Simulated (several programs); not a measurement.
**Many methods on one cell: GeSnClCl (chair-type functionalised monolayer)**

GeSnClCl as a chair-type functionalised monolayer, relaxed with r2SCAN in the unnamed code, was computed with several methods. In-plane lattice: a = 4.463 Å, b = 4.463 Å, γ = 120.0°; thickness between the outer nuclei 5.22 Å. Ge is surrounded by 1 Cl at 2.18 Å and 3 Sn at 2.67 Å; Sn is surrounded by 1 Cl at 2.34 Å and 3 Ge at 2.67 Å; Cl is surrounded by 1 Ge at 2.18 Å; Cl is surrounded by 1 Sn at 2.34 Å. Simulation only: spin-unpolarised, and no claim that this is the phase found in nature.

```
CELL_PARAMETERS angstrom
4.46288 0.00000 0.00000
-2.23144 3.86496 0.00000
0.00000 0.00000 34.36067
ATOMIC_POSITIONS crystal
Ge 0.33333 0.66667 0.30103
Sn 0.66667 0.33333 0.28071
Cl 0.33333 0.66667 0.36438
Cl 0.66667 0.33333 0.21260
```
Two periodic directions, a and b.

Gaps and times are for a single point on this cell. Times are rough, from shared hosts (Arm Neoverse V1; Arm Neoverse V2). PM6 (MOPAC), PM7 (MOPAC), GFN1-xTB (tblite), GFN2-xTB (tblite) treat a cluster of cells at its zone centre, which samples few k points: where these miss a band edge, the gap comes out too large for that reason alone. Gaps from k meshes are read at a limited set of points (mesh, symmetry points, PBE's band edges), so each method's own least gap may be somewhat smaller. xTB and the PM methods were fitted mostly to molecules, and can miss a solid's gap by electronvolts. Minimal bases can be far off for gaps. Times of the plane-wave ladder aren't listed, since it ran on unlike processors and cards. d marks a direct gap, i an indirect one (no mark: not told apart), a dash a value that wasn't computed or didn't pass its checks.

```csv
method,kind,gap (eV),atoms computed,processor time
GFN1-xTB (tblite),tight binding,0,cluster,–
GFN2-xTB (tblite),tight binding,0,cluster,–
PM6 (MOPAC),semi-empirical,5.06,cluster,–
PM7 (MOPAC),semi-empirical,5.96,cluster,–
PBE/single zeta (GPAW),small basis,0,4,–
light PBE (260 eV and a coarse mesh),light plane-wave,0,4,8.5 s
LDA,semilocal,0,4,–
PBE,semilocal,0,4,–
r2SCAN,semilocal,0.12 d,4,–
PBE+SOC,semilocal,0.21 d,4,–
HSE06,hybrid,0.51 d,4,–
PBE0,hybrid,1.07 d,4,–
```

Against HSE06 (0.51 eV) and with closed or daggered gaps left aside, the nearest gap at the points sampled is that of PBE+SOC (-0.30 eV) and the farthest that of PM7 (MOPAC) (+5.45 eV). HSE06 is only a yardstick of convenience, and nearness to it can be luck.

With PBE the bands overlap or touch, or nearly. Semilocal functionals can close a real gap, so this doesn't show a metal; small gaps of other methods may in turn close between the points read or with spin-orbit coupling, and the solid may be a semimetal.

Only the rows marked +SOC include spin-orbit coupling.
